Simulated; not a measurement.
These are results of an electronic-structure code, DFT PBE, scalar-relativistic, plane waves, PAW, not measurements. All cells share a 420 eV cutoff and Γ-centred k meshes spaced at most about 0.3 Å⁻¹ (about 0.25 or finer for metals, 2π included). Spin is collinear in cells that carry moments; the others ran without spin or lost their moments.

All energies are static (0 K, no zero-point motion).

Problem. Order these relaxed structures of Mn2SbN3 by energy, lowest first, with the energy over the lowest of them.
A.
(no moments)
```cif
data_structure
_symmetry_space_group_name_H-M 'Cm'
_symmetry_Int_Tables_number 8
_cell_length_a 6.8436
_cell_length_b 5.8067
_cell_length_c 4.4499
_cell_angle_alpha 90.000
_cell_angle_beta 102.786
_cell_angle_gamma 90.000
_cell_volume 172.45
loop_
_atom_site_label
_atom_site_type_symbol
_atom_site_symmetry_multiplicity
_atom_site_Wyckoff_symbol
_atom_site_fract_x
_atom_site_fract_y
_atom_site_fract_z
_atom_site_occupancy
Mn1 Mn 2 a 0.71681 0.50000 0.79253 1
Mn2 Mn 2 a 0.29211 0.50000 0.22706 1
Sb1 Sb 2 a 0.95040 0.50000 0.40188 1
N1 N 4 b 0.77014 0.25906 0.02964 1
N2 N 2 a 0.50097 0.50000 0.51875 1
```

B.
(parallel moments up to 2.9 μB)
```cif
data_structure
_symmetry_space_group_name_H-M 'P6/mmm'
_symmetry_Int_Tables_number 191
_cell_length_a 5.2712
_cell_length_b 5.2712
_cell_length_c 2.8118
_cell_angle_alpha 90.000
_cell_angle_beta 90.000
_cell_angle_gamma 120.000
_cell_volume 67.66
loop_
_atom_site_label
_atom_site_type_symbol
_atom_site_symmetry_multiplicity
_atom_site_Wyckoff_symbol
_atom_site_fract_x
_atom_site_fract_y
_atom_site_fract_z
_atom_site_occupancy
Mn1 Mn 2 d 0.33333 0.66667 0.50000 1
Sb1 Sb 1 a 0.00000 0.00000 0.00000 1
N1 N 3 f 0.50000 0.00000 0.00000 1
```

Solution. A (0 meV/atom), B (162 meV/atom). Forms: A Cm; B P6/mmm. Counting N atoms around Mn and Sb (those within 1.25 times the shortest such distance or 1.15 times the sum of covalent radii; the shortest distance is added where it is long for a bond): A has Mn 3, Sb 2; B has Mn 6, Sb 6 from 2.6 Å. B holds Sb–Sb chains (shortest 2.81 Å); in A the shortest Sb–Sb distance is 4.45 Å. Origin: A, invented, then shaken at random and relaxed again; B, invented. Even the lowest of the cells shown lies +0.25 eV/atom against the elements.

These runs have no spin–orbit coupling, which can matter for Sb. A magnetic state wasn't ruled out in cells without spin, among them Cm. The magnetic state reached may not be the lowest. Cells relaxed within their symmetry can be saddle points. Some candidate types were left out of the draw beforehand, so a known form may be missing.
